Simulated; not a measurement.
## Structure search for Ho₂BN₃

All numbers below come from an electronic-structure code, DFT PBE, scalar-relativistic, plane waves, PAW, and for the lanthanide a 4f-in-core norm-conserving potential. Settings: cutoff 690 eV, Γ-centred meshes spaced at most about 0.3 Å⁻¹, and about 0.25 Å⁻¹ or finer for metals (2π included), Gaussian smearing. No spin polarisation.

Energies over the elements count from the elements' standard structures at the same level (N₂ as a molecule), with no fitted energy shifts.

All energies are static (0 K, no zero-point motion). Only the structures computed here compete, so a lower one can exist. Weakly bound directions are ill-defined at this level, which has no dispersion term (P6/mmm), and this can change margins and order among such cells. B stands nearly free of neighbours here, and without spin polarisation the energy of such atoms comes out too high.

Invented guesses were relaxed alike, and ends that match in structure were merged. ΔE counts from the first row. Coordination counts N atoms around B and Ho (those within 1.25 times the shortest such distance or 1.15 times the sum of covalent radii, 1.27 where that leaves under three; a plus sign parts nearer from farther groups; the shortest distance is added where it exceeds 1.18 times the sum of covalent radii; a slash parts the counts of unlike sites). The ends were matched against large subsets of the Crystallography Open Database and the Materials Project, so a missing match doesn't prove that a structure is unreported.

```csv
#,reached from,type and space group,atoms,Å³/atom,coordination,ΔE (meV/atom),gap on mesh (eV),in databases
1,TbCo2Ni3 type (Cmmm),Cmmm (No. 65),6,14.1,"Ho 6, B 2",0,0.00,no match
2,random cell,P4/mmm (No. 123),6,14.1,"Ho 4+2/4+8, B 4 from 2.1 Å",1474,0.00,no match
3,random cell,P6mm (No. 183),6,19.7,"Ho 2, B 1",1957,0.00,no match
4,random cell,P6/mmm (No. 191),6,47.0,"Ho 3, B 6 from 3.6 Å",2412,0.00,no match
```

The lowest: Space group Cmmm (No. 65), orthorhombic, a = 6.156 Å, b = 7.638 Å, c = 3.592 Å. Ho is surrounded by 6 N at 2.43–2.45 Å; B has 2 N at 1.34 Å; N on a site of symmetry mmm has 4 Ho at 2.45 Å; N on a site of symmetry m2m has 1 B at 1.34 Å and 4 Ho at 2.43 Å. Its energy over the elements is −1.00 eV/atom. It lies below the elements, which doesn't yet make it stable against other compounds or structures. An observed structure of this formula, if there is one, may be missing.

```
Ho B N
1.0
     3.07814   -3.81890    0.00000
     3.07814    3.81890    0.00000
     0.00000    0.00000    3.59219
Ho B N
2 1 3
Direct
  0.50000 0.00000 0.50000
  0.00000 0.50000 0.50000
  0.00000 0.00000 0.00000
  0.50000 0.50000 0.50000
  0.82462 0.17538 0.00000
  0.17538 0.82462 0.00000
```

The second: Space group P4/mmm (No. 123), tetragonal, a = 4.158 Å, c = 4.908 Å. Around Ho on its first site lie 4 N at 2.08 Å, 2 N at 2.45 Å and 4 B at 2.94 Å; Ho on its second site is surrounded by 2 B at 2.45 Å, 4 N at 2.94 Å and 8 N at 3.22 Å; around B lie 4 N at 2.08 Å, 2 Ho at 2.45 Å and 4 Ho at 2.94 Å; around N on a site of symmetry 4/mmm lie 2 Ho at 2.45 Å; 1 more site not described. The shortest distance is 1.34 Å (B–N) in the first and 2.08 Å (B–N and Ho–N) in the second. Cells relaxed within their symmetry can be saddle points.

Space group P4/mmm (No. 123). a = 4.158 Å, b = 4.158 Å, c = 4.908 Å, α = 90.00°, β = 90.00°, γ = 90.00°
```csv
atom,site,symmetry,x,y,z
Ho,1a,4/mmm,0.0000,0.0000,0.0000
Ho,1d,4/mmm,0.5000,0.5000,0.5000
B,1c,4/mmm,0.5000,0.5000,0.0000
N,1b,4/mmm,0.0000,0.0000,0.5000
N,2f,mmm.,0.5000,0.0000,0.0000
```

Some structure types and database cells were kept out of the candidates from the start, so a known form may be missing.

The lanthanide is trivalent by construction, without f bands, f moments or other valences. The reference runs of the other elements, and any phases without the lanthanide, used 420 eV, which shifts energies against them by under 10 meV/atom. The lanthanide's reference is the lowest of its hcp, dhcp and fcc cells.
